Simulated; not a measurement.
The calculation used DFT PBE, scalar-relativistic, plane waves, PAW. Several structures of VMoN₂ from a search were relaxed, and the powder pattern of one of them was computed from 10° to 70° in 2θ (λ = 1.5406 Å).

Cu Kα1 powder pattern (kinematic, no thermal factors).
2θ (°) (relative intensity): 16.53 (39), 33.42 (49), 36.77 (100), 38.07 (51), 42.94 (37), 46.31 (86), 51.10 (3), 54.51 (49), 59.23 (13), 65.36 (37), 67.94 (6), 69.74 (9)

Problem. Which structure gives it?
A.

Space group P-6m2 (No. 187). a = 2.819 Å, b = 2.819 Å, c = 5.472 Å, α = 90.00°, β = 90.00°, γ = 120.00°
```csv
atom,site,symmetry,x,y,z
V,1a,-6m2,0.0000,0.0000,0.0000
Mo,1b,-6m2,0.0000,0.0000,0.5000
N,2h,3m.,0.3333,0.6667,0.7588
```

B.

Space group P-3m1 (No. 164). a = 2.809 Å, b = 2.809 Å, c = 5.488 Å, α = 90.00°, β = 90.00°, γ = 120.00°
```tsv
atom	site	symmetry	x	y	z
V	1a	-3m.	0.0000	0.0000	0.0000
Mo	1b	-3m.	0.0000	0.0000	0.5000
N	2d	3m.	0.6667	0.3333	0.7649
```

C.

Space group R3m:H (No. 160). a = 2.853 Å, b = 2.853 Å, c = 16.073 Å, α = 90.00°, β = 90.00°, γ = 120.00°
| atom | site | symmetry | x | y | z |
| --- | --- | --- | --- | --- | --- |
| V | 3a | 3m | 0.6667 | 0.3333 | 0.1665 |
| Mo | 3a | 3m | 0.0000 | 0.0000 | 0.0003 |
| N | 3a | 3m | 0.0000 | 0.0000 | 0.2482 |
| N | 3a | 3m | 0.3333 | 0.6667 | 0.0848 |

Solution. C. Its strongest line, at 2θ = 36.77°, has d = λ/(2 sin θ) = 2.442 Å and is the (1 0 1) reflection of the conventional R3m cell with a = 2.853 Å, c = 16.073 Å. The others have their strongest lines at 50.0° (P-6m2); 50.1° (P-3m1). In energy it lies 99 meV/atom above the lowest of those shown.

These are computed cells and needn't be stable.

Run times: 3 of the runs behind this (PBE cell relaxation; inputs of 4 atoms) needed 42 to 87 s of wall time each, on one thread of Intel Xeon Platinum 8488C (Sapphire Rapids). Launch command: `dft run input.yaml --threads 1 --pin off --max-ram 2560MiB --backend cpu --events-out ev --progress --plain --runs-dir out`. The hosts were shared with other jobs. The program was a development build.
